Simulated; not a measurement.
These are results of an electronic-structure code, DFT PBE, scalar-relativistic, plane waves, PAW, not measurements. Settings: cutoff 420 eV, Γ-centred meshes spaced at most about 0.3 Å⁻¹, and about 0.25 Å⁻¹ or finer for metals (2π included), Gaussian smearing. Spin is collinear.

Each guess is relaxed in cell and atoms at zero pressure, on a coarse mesh first where it starts far from rest and then on a converged one. The steps can't lower the symmetry of the start, but it can rise. Energies are static (0 K, no zero-point motion).

Two unrelaxed guesses for ZrTiS₃:

A. (collinear spin from parallel moments)

```cif
data_structure
_symmetry_space_group_name_H-M 'Pm-3m'
_symmetry_Int_Tables_number 221
_cell_length_a 4.4142
_cell_length_b 4.4142
_cell_length_c 4.4142
_cell_angle_alpha 90.000
_cell_angle_beta 90.000
_cell_angle_gamma 90.000
_cell_volume 86.01
loop_
_atom_site_label
_atom_site_type_symbol
_atom_site_symmetry_multiplicity
_atom_site_Wyckoff_symbol
_atom_site_fract_x
_atom_site_fract_y
_atom_site_fract_z
_atom_site_occupancy
Zr1 Zr 1 b 0.50000 0.50000 0.50000 1
Ti1 Ti 1 a 0.00000 0.00000 0.00000 1
S1 S 3 c 0.50000 0.50000 0.00000 1
```

B. (collinear spin from parallel moments)

```cif
data_structure
_symmetry_space_group_name_H-M 'Pm-3m'
_symmetry_Int_Tables_number 221
_cell_length_a 4.8851
_cell_length_b 4.8851
_cell_length_c 4.8851
_cell_angle_alpha 90.000
_cell_angle_beta 90.000
_cell_angle_gamma 90.000
_cell_volume 116.58
loop_
_atom_site_label
_atom_site_type_symbol
_atom_site_symmetry_multiplicity
_atom_site_Wyckoff_symbol
_atom_site_fract_x
_atom_site_fract_y
_atom_site_fract_z
_atom_site_occupancy
Zr1 Zr 1 a 0.00000 0.00000 0.00000 1
Ti1 Ti 1 b 0.50000 0.50000 0.50000 1
S1 S 3 c 0.00000 0.50000 0.50000 1
```

Problem. Where do they end, and which end is lower?

Solution. B ends lower, by 120 meV/atom. A: Pm-3m at 17.2 Å³/atom → Pm-3m (cubic perovskite type) at 24.1 Å³/atom; B: Pm-3m at 23.3 Å³/atom → Pm-3m (cubic perovskite type) at 19.8 Å³/atom. Counting S atoms around Ti and Zr (those within 1.25 times the shortest such distance or 1.15 times the sum of covalent radii; the shortest distance is added where it is long for a bond), the end of A has Zr 6, Ti 12 from 3.5 Å and the end of B has Zr 12, Ti 6. End of A. Conventional cell: a = 4.938 Å. Around Zr lie 6 S at 2.47 Å; Ti is surrounded by 12 S at 3.49 Å; S has 2 Zr at 2.47 Å, 4 Ti at 3.49 Å and 8 S at 3.49 Å. End of B. Conventional cell: a = 4.623 Å. Ti has 6 S at 2.31 Å; Zr is surrounded by 12 S at 3.27 Å; S is surrounded by 2 Ti at 2.31 Å, 4 Zr at 3.27 Å and 8 S at 3.27 Å.

Ends held by symmetry can be saddle points. Neither end is the lowest form computed: that has space group Ama2 (No. 40) and lies 0.66 eV/atom below the better end. The magnetic state reached may not be the lowest. Some types were kept out of the candidates beforehand, so the set may lack a known form.
